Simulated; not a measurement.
# TiP (F-43m): notebook

Aim: see how the results for TiP move with the level of theory and the settings. Levels: LDA, LDA+U. Tasks: band structure.

Everything below comes from runs of the program. Logs are shortened: lines on timing, memory, paths and dates and some standing lists are left out, and cuts for length are marked.

**1. The crystal as given**

The structure is cubic, space group F-43m (No. 216). Conventional cell: a = 5.551 Å, b = 5.551 Å, c = 5.551 Å, α = 90.00°, β = 90.00°, γ = 90.00°. Around Ti (site symmetry -43m) lie 4 P at 2.40 Å. Around P (site symmetry -43m) lie 4 Ti at 2.40 Å.

The cell was built by a generator and needn't be a form met in nature.

**2. Band structure, LDA**

Input file input.yaml:

```yaml
crystal:
  lattice:
    - [0.0, 2.7753, 2.7753]
    - [2.7753, 0.0, 2.7753]
    - [2.7753, 2.7753, 0.0]
  atoms:
    - { symbol: Ti, position: [0.5, 0.5, 0.5] }
    - { symbol: P, position: [0.25, 0.25, 0.25] }
hamiltonian:
  xc: lda
  pseudopotentials: { kind: paw }
kpoints:
  mp_grid: { grid: [8, 8, 8] }
  band_path:
    path:
      - [[0.0, 0.0, 0.0], [0.5, 0.0, 0.5], [0.5, 0.25, 0.75], [0.375, 0.375, 0.75], [0.0, 0.0, 0.0], [0.5, 0.5, 0.5], [0.625, 0.25, 0.625], [0.5, 0.25, 0.75], [0.5, 0.5, 0.5], [0.375, 0.375, 0.75]]
      - [[0.625, 0.25, 0.625], [0.5, 0.0, 0.5]]
    npoints: 14
scf:
  occupations: { method: fermi_dirac, width: 0.05 }
  n_extra_bands: 6
output:
  forces: true
  stress: true
  eigenvalues: true
  fatbands: true
  write_density: true
  write_potential: true
  elf: true
  volumetric_format: npy
```

Potentials or basis: built-in PAW.

The run is started by

```sh
> dft run input.yaml --threads 2 --pin off --max-ram 5632MiB --backend cpu --events-out ev --progress --plain --runs-dir out
```

Log:

```text
Warning: RAYON_NUM_THREADS=2 ignored (pool sized by the plan → 2); use --threads N
scf.n_extra_bands = 6 over 9 filled bands (N_el = 17.0): the run solves 15 bands
Engine: dft, x86_64-unknown-linux-gnu
Pseudopotentials: kind: paw
Pseudopotential: Ti, paw, valence charge 12, recommended cutoff 420 eV (normal), Ti.paw
Pseudopotential: P, paw, valence charge 5, recommended cutoff 420 eV (normal), P.paw
Functional definition: SPW92
  exchange = slater_x
  correlation = pw_c
Crystal: 2 atoms, lattice volume = 42.752 Å³
Basis set: ecut = 420 eV, 869 PW (Γ)
Bands: 15, of which v1, the nominal top of the filled ones, is band 9 counted from 1 (8 counted from 0)
Symmetry: 24 space group operations
Space group: F-43m (ITA 216), of the structure as read, at distance tolerance 3.5e-5 Å
k-points: 29 of 512 (time reversal used)
Non-local potential: Ti, projectors of the file, l = 0: 3, l = 1: 2, l = 2: 3, l = 3: 1
Non-local potential: P, projectors of the file, l = 0: 2, l = 1: 2, l = 2: 2
PAW form: soft (Blöchl's): semilocal exchange-correlation on the pseudo side does not see the compensation charge
PAW frozen core: Ti, regenerated for the run's functional, and the local potential with it (the file was generated under x = pbe(κ = 0.804, μ = 0.2195149727645171), c = pbe(β = 0.06672455060314922))
PAW frozen core: P, regenerated for the run's functional, and the local potential with it (the file was generated under x = pbe(κ = 0.804, μ = 0.2195149727645171), c = pbe(β = 0.06672455060314922))
PAW one-centre angular grid: Ti, 590 points (default); XC on 64 Gauss nodes
PAW one-centre angular grid: P, 110 points (default); XC on 64 Gauss nodes
Initial density: superposition of atomic densities (neutral atoms: chi_scale 0, normalization atom), corrected by the library's trained network
Initial wavefunctions: pseudopotential atomic-orbital guess
Functional: x = slater, c = lda
SCF iter   1: F=—  HF=-3177.166557 eV  |F-HF|=—  |Δ(HF+E_count)|=         —  Δρ=4.80e-3  dr2=5.96e-3  ethr=1.77e-3  ⟨swp⟩=5.9  Hψ=2563  notcnv=0  defer=6
preconditioner: auto → Kerker (q_TF=auto, 2.340 Å⁻¹)  [metal: Δε(μ)=0.052 eV  Ē_g=7.422 eV  σ=0.050 eV  W_gap=0.25  n_scr=14 (ndim 8)  ℏωp=17.0 eV  f_vac=0.000  D(μ)=2.12/eV (n_scr^D=14)]
SCF iter   2: F=—  HF=-3177.165549 eV  |F-HF|=—  |Δ(HF+E_count)|=   1.01e-3  Δρ=2.91e-3  dr2=2.79e-3  ethr=3.51e-5  ⟨swp⟩=1.9  Hψ=786  notcnv=0  defer=7
SCF iter   3: F=—  HF=-3177.164929 eV  |F-HF|=—  |Δ(HF+E_count)|=   6.19e-4  Δρ=4.79e-4  dr2=1.23e-4  ethr=1.64e-5  ⟨swp⟩=1.8  Hψ=470  notcnv=0  defer=7
SCF iter   4: F=—  HF=-3177.164911 eV  |F-HF|=—  |Δ(HF+E_count)|=   1.79e-5  Δρ=1.15e-4  dr2=7.38e-6  ethr=7.25e-7  ⟨swp⟩=2.5  Hψ=561  notcnv=0  defer=7
SCF iter   5: F=—  HF=-3177.164912 eV  |F-HF|=—  |Δ(HF+E_count)|=   7.55e-8  Δρ=4.12e-5  dr2=9.89e-7  ethr=4.34e-8  ⟨swp⟩=2.9  Hψ=722  notcnv=0  defer=7
SCF iter   6: F=-3177.164912 eV  HF=-3177.164912 eV  |F-HF|=3.92e-8  |Δ(HF+E_count)|=   8.74e-9  Δρ=1.20e-5  dr2=9.49e-8  ethr=5.88e-10  ⟨swp⟩=11.0  Hψ=3107  notcnv=0
SCF 1 converged in 6 iterations: F = -3177.164912 eV  dr2 = 9.49e-8
NSCF: frozen V_eff on 142 k-points
SCF converged after 6 iterations
Free energy (F): -3177.164912 eV
Harris-Foulkes:  -3177.164912 eV  (|F-HF|=3.92e-8)
Internal energy: -3177.147390 eV  (E = F + TS)
E sigma→0 (E₀):  -3177.156151 eV
Entropy (-TS):   -0.017521 eV (-8.761 meV/atom)
Fermi energy:    7.698989 eV
--- Per-component energies (eV) ---
  E_band       = -220.218549
  E_kinetic    = 341.609611
  E_local      = -1233.706135  (includes V_loc(G=0)·N_el)
  E_nonlocal   = 47.979914
  E_hartree    = 492.556940
  E_xc         = -157.056091
  E_vxc        = -181.450560  (∫ρ·V_xc dr)
  E_paw        = -1539.083049  (= ΣΔE_a)
  E_vpaw       = -179.774076  (= ΣTr[D̂ρ^β])
  E_aug_tail   = 0.000101  (compensation charges beyond the density's cutoff)
  E_ewald      = -1129.891983
  E_core_change = 0.443302  (= ΣΔE_core)
  E_smearing   = -0.017521  (= −TS)
  E_closure    = -0.000000  (closes the sum)
  Σ components = -3177.164912   (vs F -3177.164912, Δ=0.00e0)
--- Forces (eV/Å), atoms counted from 1 ---
  atom   1  Ti    -0.00000000     0.00000000     0.00000000
  atom   2  P     -0.00000000     0.00000000    -0.00000000
  max |Σ_I F_I| component: 4.53e-16 eV/Å
--- Stress (GPa, compression-positive) ---
       -5.161695      -0.000000      -0.000000
        0.000000      -5.161695       0.000000
       -0.000000       0.000000      -5.161695
  P = ⅓ Tr σ = -5.1617 GPa (-51.617 kbar)
--- Band table (eV; the first three rows and the last of 29) ---
  k-point 0: bands = ["-49.1192", "-25.6793", "-25.6793", "-25.6793", "-3.2850", "5.0665", "5.0665", "5.0665", "8.1285", "8.1285", "11.2544", "12.5485", "12.5485", "12.5485", "15.1441"]
  k-point 1: bands = ["-49.1189", "-25.6853", "-25.6802", "-25.6802", "-3.1436", "4.8004", "5.1240", "5.1240", "8.0864", "8.0864", "11.2702", "12.2818", "12.3396", "12.3396", "15.0897"]
  k-point 2: bands = ["-49.1180", "-25.6995", "-25.6823", "-25.6823", "-2.7750", "4.2432", "5.2457", "5.2457", "8.0773", "8.0773", "10.1504", "11.7837", "11.7837", "12.8386", "15.1625"]
  k-point 28: bands = ["-49.1159", "-25.7111", "-25.7022", "-25.6942", "-1.7878", "4.1830", "4.7086", "5.7719", "7.0507", "8.0611", "8.7770", "9.3882", "10.2218", "14.8046", "16.2610"]
```

Wall time 1.2 s (2 threads of AMD EPYC 9R45 (Zen 5), shared host); peak memory 0.4 GiB.

What came out:

- Free energy: -3177.1649 eV
- Pressure: -5.2 GPa
- Band gap on the k mesh: none (metal or under the smearing width)

Levels at the corners of the path, in eV from the Fermi level:
```csv
point,band 5,band 6,band 7,band 8,band 9,band 10,band 11,band 12,band 13,band 14
Γ,-10.98,-2.63,-2.63,-2.63,0.43,0.43,3.56,4.85,4.85,4.85
X,-9.49,-4.29,-1.81,-1.81,-0.62,1.00,1.08,1.45,1.45,5.92
W,-9.49,-3.52,-2.99,-1.93,-0.65,0.36,1.08,1.69,2.52,7.11
K,-9.52,-3.81,-2.69,-1.95,-0.50,0.65,0.90,1.97,2.23,6.17
Γ,-10.98,-2.63,-2.63,-2.63,0.43,0.43,3.56,4.85,4.85,4.85
L,-9.86,-4.15,-2.34,-2.34,0.71,0.71,0.90,3.04,3.04,5.18
U,-9.52,-3.81,-2.69,-1.95,-0.50,0.65,0.90,1.97,2.23,6.17
W,-9.49,-3.52,-2.99,-1.93,-0.65,0.36,1.08,1.69,2.52,7.11
L,-9.86,-4.15,-2.34,-2.34,0.71,0.71,0.90,3.04,3.04,5.18
K,-9.52,-3.81,-2.69,-1.95,-0.50,0.65,0.90,1.97,2.23,6.17
U,-9.52,-3.81,-2.69,-1.95,-0.50,0.65,0.90,1.97,2.23,6.17
X,-9.49,-4.29,-1.81,-1.81,-0.62,1.00,1.08,1.45,1.45,5.92
```

Caveat: the PAW data sets come from PBE, with cores solved anew for the run's functional, which leaves a small shift of forces and pressure.

**3. Band structure, LDA+U**

Edit input.yaml of step 2 so:

```diff
@@ -11,2 +11,3 @@
   pseudopotentials: { kind: paw }
+  hubbard: { sites: [{ species: Ti, l: d, u_eff: 1.0 }] }
 kpoints:
@@ -25,6 +26,2 @@
   eigenvalues: true
-  fatbands: true
-  write_density: true
-  write_potential: true
-  elf: true
-  volumetric_format: npy
+  fatbands: false
```

Potentials or basis: built-in PAW.

The run is started by

```sh
> dft run input.yaml --threads 2 --pin off --max-ram 5632MiB --backend cpu --events-out ev --progress --plain --runs-dir out
```

It took 1.2 s on 2 threads of AMD EPYC 9R45 (Zen 5), shared host; peak memory 0.39 GiB.

Results (log left out):

```yaml
Free_energy: -3176.1996 eV
Pressure: -4.4 GPa
Band_gap_on_the_k_mesh: none (metal or under the smearing width)
```

Levels at the corners of the path, in eV from the Fermi level:
| point | band 6 | band 7 | band 8 | band 9 | band 10 | band 11 | band 12 | band 13 |
| --- | --- | --- | --- | --- | --- | --- | --- | --- |
| Γ | -2.71 | -2.71 | -2.71 | 0.54 | 0.54 | 3.43 | 4.73 | 4.73 |
| X | -4.34 | -1.92 | -1.92 | -0.70 | 1.04 | 1.18 | 1.35 | 1.35 |
| W | -3.55 | -3.09 | -2.05 | -0.72 | 0.32 | 1.16 | 1.57 | 2.49 |
| K | -3.86 | -2.80 | -2.04 | -0.57 | 0.67 | 0.87 | 1.92 | 2.18 |
| Γ | -2.71 | -2.71 | -2.71 | 0.54 | 0.54 | 3.43 | 4.73 | 4.73 |
| L | -4.27 | -2.40 | -2.40 | 0.77 | 0.77 | 0.79 | 2.94 | 2.94 |
| U | -3.86 | -2.80 | -2.04 | -0.57 | 0.67 | 0.87 | 1.92 | 2.18 |
| W | -3.55 | -3.09 | -2.05 | -0.72 | 0.32 | 1.16 | 1.57 | 2.49 |
| L | -4.27 | -2.40 | -2.40 | 0.77 | 0.77 | 0.79 | 2.94 | 2.94 |
| K | -3.86 | -2.80 | -2.04 | -0.57 | 0.67 | 0.87 | 1.92 | 2.18 |
| U | -3.86 | -2.80 | -2.04 | -0.57 | 0.67 | 0.87 | 1.92 | 2.18 |
| X | -4.34 | -1.92 | -1.92 | -0.70 | 1.04 | 1.18 | 1.35 | 1.35 |

Eigenvalues of the final occupation matrices:
| site | spin | trace | eigenvalues |
| --- | --- | --- | --- |
| site 1 | 1 | 1.39 | 0.15 0.15 0.36 0.36 0.36 |

Caveat: U without spin polarisation on a metal has little footing; the PAW data sets come from PBE, with cores solved anew for the run's functional, which leaves a small shift of forces and pressure; the U is typed as a test and isn't derived for this compound.

**4. Band structure, LDA+U**

Edit input.yaml of step 3 so:

```diff
@@ -11,3 +11,3 @@
   pseudopotentials: { kind: paw }
-  hubbard: { sites: [{ species: Ti, l: d, u_eff: 1.0 }] }
+  hubbard: { sites: [{ species: Ti, l: d, u_eff: 2.0 }] }
 kpoints:
```

The run is started by

```sh
> dft run input.yaml --threads 2 --pin off --max-ram 5632MiB --backend cpu --events-out ev --progress --plain --runs-dir out
```

Run time: 1.1 s. Hardware: 2 threads of AMD EPYC 9R45 (Zen 5), shared host; peak memory 0.39 GiB.

The run converged. Its results:

```yaml
Free_energy: -3175.2595 eV
Pressure: -3.5 GPa
Band_gap_on_the_k_mesh: none (metal or under the smearing width)
```

Levels at the corners of the path, in eV from the Fermi level:
```csv
point,band 7,band 8,band 9,band 10,band 11,band 12
Γ,-2.80,-2.80,0.70,0.70,3.31,4.61
X,-2.02,-2.02,-0.79,1.12,1.24,1.24
W,-3.19,-2.16,-0.80,0.28,1.30,1.45
K,-2.92,-2.12,-0.65,0.71,0.85,1.90
Γ,-2.80,-2.80,0.70,0.70,3.31,4.61
L,-2.46,-2.46,0.68,0.88,0.88,2.84
U,-2.92,-2.12,-0.65,0.71,0.85,1.90
W,-3.19,-2.16,-0.80,0.28,1.30,1.45
L,-2.46,-2.46,0.68,0.88,0.88,2.84
K,-2.92,-2.12,-0.65,0.71,0.85,1.90
U,-2.92,-2.12,-0.65,0.71,0.85,1.90
X,-2.02,-2.02,-0.79,1.12,1.24,1.24
```

Eigenvalues of the final occupation matrices:
```csv
site,spin,trace,eigenvalues
site 1,1,1.37,0.13 0.13 0.37 0.37 0.37
```

Caveat: U without spin polarisation on a metal has little footing; the PAW data sets come from PBE, with cores solved anew for the run's functional, which leaves a small shift of forces and pressure; the U is typed as a test and isn't derived for this compound.

**5. Summary**

| level | U | hubbard projectors | double counting | gap on the mesh (eV) | pressure (GPa) |
| --- | --- | --- | --- | --- | --- |
| LDA | - | - | - | none | -5.2 |
| LDA+U | Ti d U = 1 eV | ortho-atomic (the default) | fll (the default) | none | -4.4 |
| LDA+U | Ti d U = 2 eV | ortho-atomic (the default) | fll (the default) | none | -3.5 |

Alike in all rows: task band structure; potentials or basis built-in PAW; no spin polarisation; cell as given; k mesh 8 × 8 × 8; cutoff (eV) 420; smearing fermi-dirac 0.05 eV.

Every run on the cell as given and a fine mesh finds a metal. The pressure there spans -5.2 GPa (LDA) to -3.5 GPa (LDA+U); a positive pressure means that this level wants a larger cell, a negative one a smaller.

Caveats: the PAW data sets come from PBE, with cores solved anew for the run's functional, which leaves a small shift of forces and pressure; U without spin polarisation on a metal has little footing (some runs); the U is typed as a test and isn't derived for this compound (some runs).

Total energies depend on the potentials used, so only differences within one code and one set of settings carry meaning.
